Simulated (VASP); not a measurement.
Write the native input for VASP 6.6.1 that does the following.

```yaml
Task: single point
Functional: PBE
Dispersion: D3(BJ)
Potentials_or_basis: VASP PAW PBE potentials, release 64 (Mo_sv, S)
Cutoff: 520 eV
k_mesh: 6 × 6 × 1
Occupations: gaussian, width 0.1 eV
Spin: collinear spin, typed start
Starting_moments: "[1.0, 0.0, 0.0] μB"
Dipole_correction: yes
Further_INCAR_settings: ALGO = Fast; EDIFF = 1e-06; NBANDS = 24
```

The structure of MoS2 lies in POSCAR:

```
MoS2
1.0
    3.3404782400      0.0000000000      0.0000000000
   -1.6702391200      2.8929390166      0.0000000000
    0.0000000000      0.0000000000     32.0000000000
Mo S
1 2
Direct
    0.0000000000      0.0000000000      0.5000000000
    0.3333333333      0.6666666667      0.5490017776
    0.3333333333      0.6666666667      0.4509982224
```

The cell was built by a generator and needn't be a form met in nature.

One way to write it, as run:

INCAR

```
SYSTEM = MoS2
  ALGO = Fast
  DIPOL = 0.5 0.5 0.500
  EDIFF = 1E-6
  ENCUT = 520
  GGA = PE
  IDIPOL = 3
  ISIF = 2
  ISMEAR = 0
  ISPIN = 2
  IVDW = 12
  LASPH = .TRUE.
  LCHARG = .TRUE.
  LDIPOL = .TRUE.
  LELF = .TRUE.
  LMAXMIX = 4
  LORBIT = 11
  LREAL = .FALSE.
  LVACPOTAV = .TRUE.
  LVHAR = .TRUE.
  LWAVE = .FALSE.
  MAGMOM = 1 0 0
  NBANDS = 24
  NELM = 150
  PREC = Accurate
  SIGMA = 0.1
```

KPOINTS

```
k-points
0
G
  6 6 1
  0 0 0
```

Potentials or basis: VASP PAW PBE potentials, release 64 (Mo_sv, S).

Command:

```sh
$ cat potpaw_PBE.64/Mo_sv/POTCAR potpaw_PBE.64/S/POTCAR > POTCAR
$ mpirun -np 1 vasp_std > vasp.out
```

Results of the run:

| Property | Result |
| --- | --- |
| Largest force | 0.967 eV/Å |
| Band gap on the k mesh | 0.97 eV, indirect (least direct gap 1.29 eV) |
| Net moment | 0.00 μB per cell |
| Valence electrons inside the program's atomic spheres | Mo 12.22; S 3.66 |
| Dispersion energy per atom | -0.283 eV |
| Ionisation potential of the upper face | 5.77 eV |

It took 5.6 min on 1 thread of Intel(R) Xeon(R) Platinum 8259CL CPU @ 2.50GHz (Skylake/Cascade Lake) (shared host), peak memory 0.62 GiB.
